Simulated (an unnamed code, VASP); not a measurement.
CoO, level by level in two programs

```
Co O
1.0
     0.00000    2.34364    2.34364
     2.34364    0.00000    2.34364
     2.34364    2.34364    0.00000
Co O
1 1
Direct
  0.00000 0.00000 0.00000
  0.25000 0.25000 0.25000
```

Measurements of this composition are mostly on another form, of space group No. 225.

Single points on this cell with VASP 6.6.1 and the unnamed code. Each row is one pair of runs. Alike in all rows: spin: collinear, typed start; k mesh: 10 × 10 × 10; VASP's potentials, cutoff: VASP PAW PBE potentials, release 64 (Co, O), 520 eV; the unnamed code's potentials, cutoff: unnamed-code PAW, 420 eV.

```tsv
level	smearing	gap on the k mesh at the Fermi level (eV), VASP	gap on the k mesh at the Fermi level (eV), the unnamed code	pressure (GPa), VASP	pressure (GPa), the unnamed code	net moment per atom (μB), VASP	net moment per atom (μB), the unnamed code
PBE	fermi-dirac, width 0.05 eV	none	none	-12.4	-12.3	1.49	1.49
PBE	gaussian, width 0.014 eV	none	none	-12.2	-12.2	1.49	1.50
PBE	gaussian, width 0.019 eV	none	none	-12.2	-12.2	1.49	1.50
PBE	gaussian, width 0.02 eV	none	none	-12.2	-12.2	1.49	1.50
PBE	gaussian, width 0.021 eV	none	none	-12.2	-12.2	1.49	1.50
PBE	gaussian, width 0.024 eV	none	none	-12.3	-12.2	1.49	1.50
PBE	gaussian, width 0.026 eV	none	none	-12.2	-12.2	1.49	1.49
PBE	gaussian, width 0.027 eV	none	none	-12.2	-12.2	1.49	1.49
```

Pressure (GPa): the two programs differ by at most 0.09; net moment per atom (μB): the two programs differ by at most 0.008.

A gap of «none» marks a metal or a gap that the smearing closes.

Caveats: a cell with one magnetic atom can't hold antiferromagnetic order, which such compounds often take; semilocal functionals often make such compounds metallic where correlation or magnetic order opens a gap, which also shifts bond lengths; the pressure holds a Pulay correction of +0.6 GPa for the finite cutoff (unnamed code).

Wall times: PBE single point in the unnamed code (8 runs), 4.5 to 6.9 s each on 1 to 2 threads. They ran on various Intel Xeon processors. The hosts were shared, so the times are rough. The unnamed code was a development build.
